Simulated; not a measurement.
Set up this calculation, as the native input.

- Task: relaxation of cell and atoms
- Functional: PBE
- Potentials or basis: built-in PAW
- Cutoff: 420 eV (not typed: the program's choice for these potentials)
- k mesh: 8 × 8 × 8
- Occupations: fermi-dirac, width 0.05 eV
- Spin: no spin polarisation
- Target pressure: 30 GPa
- Target pressure (GPa): 30

Crystal: CdSe.

```
Cd Se
1.0
     3.55686    0.00000    0.00000
     0.00000    3.55686    0.00000
     0.00000    0.00000    3.55686
Cd Se
1 1
Direct
  0.50000 0.50000 0.50000
  0.00000 0.00000 0.00000
```

The cell was built by a generator and needn't be a form met in nature.

These files were run (other wordings do the same):

input.yaml

```yaml
crystal:
  lattice:
    - [3.55686, 0.0, 0.0]
    - [0.0, 3.55686, 0.0]
    - [0.0, 0.0, 3.55686]
  atoms:
    - { symbol: Cd, position: [0.5, 0.5, 0.5] }
    - { symbol: Se, position: [0.0, 0.0, 0.0] }
hamiltonian:
  xc: pbe
  pseudopotentials: { kind: paw }
kpoints:
  mp_grid: { grid: [8, 8, 8] }
scf:
  occupations: { method: fermi_dirac, width: 0.05 }
output:
  forces: true
  stress: true
  eigenvalues: true
  write_density: true
  write_potential: true
  elf: true
  volumetric_format: npy
relax:
  f_tol: 0.01
  max_steps: 40
  cell: { stress_tol: 0.05, p_target: 30.0 }
```

Potentials or basis: built-in PAW.

Command:

```console
$ dft run input.yaml --threads 2 --pin off --max-ram 5632MiB --backend cpu --events-out ev --progress --plain --runs-dir out
```

It gave:

```json
{
 "Relaxed volume": "17.13 Å³/atom",
 "Relaxed cell": "a = 3.248 Å, b = 3.248 Å, c = 3.248 Å, α = 90.00°, β = 90.00°, γ = 90.00°",
 "Space group after relaxing (to 0.05 Å)": "Pm-3m (No. 221)",
 "Energy change on relaxing (the enthalpy is what falls)": "+386.5 meV/atom",
 "Ionic steps": "6",
 "Pressure after relaxing": "30.0 GPa",
 "Band gap on the k mesh": "none (metal or under the smearing width)"
}
```

Caveat: the volume moved by over 15 %; the plane-wave basis is chosen anew once the cell has moved, so the energies of steps on either side of that aren't comparable.

Run time: 6.8 s on 2 threads of Arm Neoverse V1, on a shared host, peak memory 0.34 GiB.
